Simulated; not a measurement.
Computed with an electronic-structure code, DFT PBE, scalar-relativistic, plane waves, PAW. All cells share a 420 eV cutoff and Γ-centred k meshes spaced at most about 0.3 Å⁻¹ (about 0.25 or finer for metals, 2π included). No spin polarisation.

These are static total energies at zero pressure.

Two forms of GaS₅ were relaxed alike.

A.

```yaml
crystal:
  lattice:
    - [-3.42577, 3.42577, 2.54893]
    - [3.42577, -3.42577, 2.54893]
    - [3.42577, 3.42577, -2.54893]
  atoms:
    - { symbol: Ga, position: [0.25000, 0.75000, 0.50000] }
    - { symbol: S, position: [0.82488, 0.77350, 0.51171] }
    - { symbol: S, position: [0.68683, 0.17512, 0.94862] }
    - { symbol: S, position: [0.26179, 0.31317, 0.48829] }
    - { symbol: S, position: [0.22650, 0.73821, 0.05138] }
    - { symbol: S, position: [0.00000, 0.00000, 0.00000] }
```

B.

```yaml
crystal:
  lattice:
    - [4.96056, 0.00000, 0.00000]
    - [0.00000, 4.96056, 0.00000]
    - [0.00000, 0.00000, 4.87521]
  atoms:
    - { symbol: Ga, position: [0.00000, 0.00000, 0.00000] }
    - { symbol: S, position: [0.00000, 0.50000, 0.50000] }
    - { symbol: S, position: [0.50000, 0.00000, 0.50000] }
    - { symbol: S, position: [0.00000, 0.50000, 0.00000] }
    - { symbol: S, position: [0.50000, 0.00000, 0.00000] }
    - { symbol: S, position: [0.00000, 0.00000, 0.50000] }
```

**Question.** Which form is favoured at zero pressure, and by what margin per atom?

**Answer.** They are level within the accuracy (3 meV/atom apart, with A the lower in these runs). A has space group I-4 (No. 82), 19.9 Å³/atom and no gap on its mesh; B has space group P4/mmm (No. 123), 20.0 Å³/atom and no gap. Counting S atoms around Ga (those within 1.25 times the shortest such distance or 1.15 times the sum of covalent radii, 1.27 where that leaves under three), A has Ga 4 and B has Ga 6. A holds S–S units of three or more atoms (shortest 2.39 Å); in B the shortest S–S distance is 2.44 Å, near bonding range too. Even the lower one lies +0.21 eV/atom against the reference forms of the elements (uncorrected), so neither is stable at this level. In A, Ga is surrounded by 4 S at 2.42 Å; S on a site of symmetry 1 is surrounded by 1 S at 2.39 Å, 1 Ga at 2.42 Å and 2 S at 2.60 Å; around S on a site of symmetry -4 lie 4 S at 2.39 Å. In B, around Ga lie 6 S at 2.44–2.48 Å; S on a site of symmetry mmm is surrounded by 4 S at 2.44–2.48 Å; S on a second site of symmetry mmm is surrounded by 2 S at 2.44 Å and 2 Ga at 2.48 Å; 1 more site not described. Both come from invented guesses.

For metals, differences of a few meV/atom aren't resolved. In I-4, P4/mmm an odd number of electrons in the primitive cell allows no gap without spin; a larger cell or a magnetic state could open one. Cells relaxed within their symmetry can be saddle points.
